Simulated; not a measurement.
**YSi (CsCl type): other levels of theory at one geometry**

The task here is to estimate one member of a computed series from the others.

Program: an electronic-structure code. Level of theory: DFT at several levels, plane waves, PAW. These are calculated values, not measurements.

2 further runs of the same task are left out: 1 that didn't finish, 1 set aside as unsound or not needed. Runs told in other sessions of the task aren't counted.

### Starting point

Symmetry: Pm-3m, No. 221, cubic system. The conventional cell has a = 3.540 Å, b = 3.540 Å, c = 3.540 Å, α = 90.00°, β = 90.00°, γ = 90.00°. Y (site symmetry m-3m) is surrounded by 8 Si at 3.07 Å. Si (site symmetry m-3m) has 8 Y at 3.07 Å in its first shell of neighbours.

As a file:

```cif
data_structure
_symmetry_space_group_name_H-M 'Pm-3m'
_symmetry_Int_Tables_number 221
_cell_length_a 3.5404
_cell_length_b 3.5404
_cell_length_c 3.5404
_cell_angle_alpha 90.000
_cell_angle_beta 90.000
_cell_angle_gamma 90.000
_cell_volume 44.38
loop_
_atom_site_label
_atom_site_type_symbol
_atom_site_symmetry_multiplicity
_atom_site_Wyckoff_symbol
_atom_site_fract_x
_atom_site_fract_y
_atom_site_fract_z
_atom_site_occupancy
Y1 Y 1 a 0.00000 0.00000 0.00000 1
Si1 Si 1 b 0.50000 0.50000 0.50000 1
```

An earlier run at PBE left this cell at 22.188 Å³/atom and 0.00 GPa (10×10×10 mesh), no gap.

Levels to run: PBE+SOC; r²SCAN; PBEsol; LDA. Hardware: 2 threads of Arm Neoverse V2, shared host.

Set-up of the first run:

Contents of input.yaml:

```yaml
crystal:
  lattice:
    - [3.5403574092, 0.0, 0.0]
    - [0.0, 3.5403574092, 0.0]
    - [0.0, 0.0, 3.5403574092]
  atoms:
    - { symbol: "Y", position: [0.0, 0.0, 0.0] }
    - { symbol: Si, position: [0.5, 0.5, 0.5] }
basis:
  ecutwfc: 420
  ecutrho_ratio: 4
kpoints:
  mp_grid: { grid: [10, 10, 10] }
hamiltonian:
  xc: pbe
scf:
  occupations: { method: gaussian, width: 0.05 }
output:
  forces: true
  stress: true
  eigenvalues: true
  populations: true
  dos: { projected: true, de: 0.02 }
  write_density: true
  write_potential: true
  elf: true
  volumetric_format: npy
magnetization:
  noncollinear: true
  spin_orbit: true
```

Run with:

```
> dft run input.yaml --threads 2 --pin off --max-ram 2662MiB --backend cpu --events-out ev --progress --plain --runs-dir out
```

Steps of the session up to this table: PBE+SOC; r²SCAN; PBEsol; LDA.

One of the session's tables, all rows but one given; the rest of the session is left out.

| level | pressure (GPa) |
| --- | --- |
| PBE | 0.0 |
| LDA | -4.7 |
| PBEsol | -2.7 |
| PBE+SOC | 0.0 |
| r²SCAN | ? |

**Question.** Estimate the row for r²SCAN.

**Answer.** pressure (GPa): 0.4. In the column «pressure (GPa)» it is the highest.

The pressure runs from -4.7 GPa (LDA) to 0.4 GPa (r²SCAN); a negative pressure means that level wants a smaller cell, a positive one a larger cell. Total energies of different levels have different zeros and can't be compared.

Wall-clock times with 2 atoms in the input: LDA single point, 1.1 s; PBEsol single point, 1.1 s; r2SCAN single point, 3.1 s; PBE single point, 6.7 s; PBE single point with spin-orbit coupling, 7 s. They ran on 2 threads of Arm Neoverse V2. This isn't a like-for-like benchmark. The machines were shared, so the times are rough. The program was a development build.
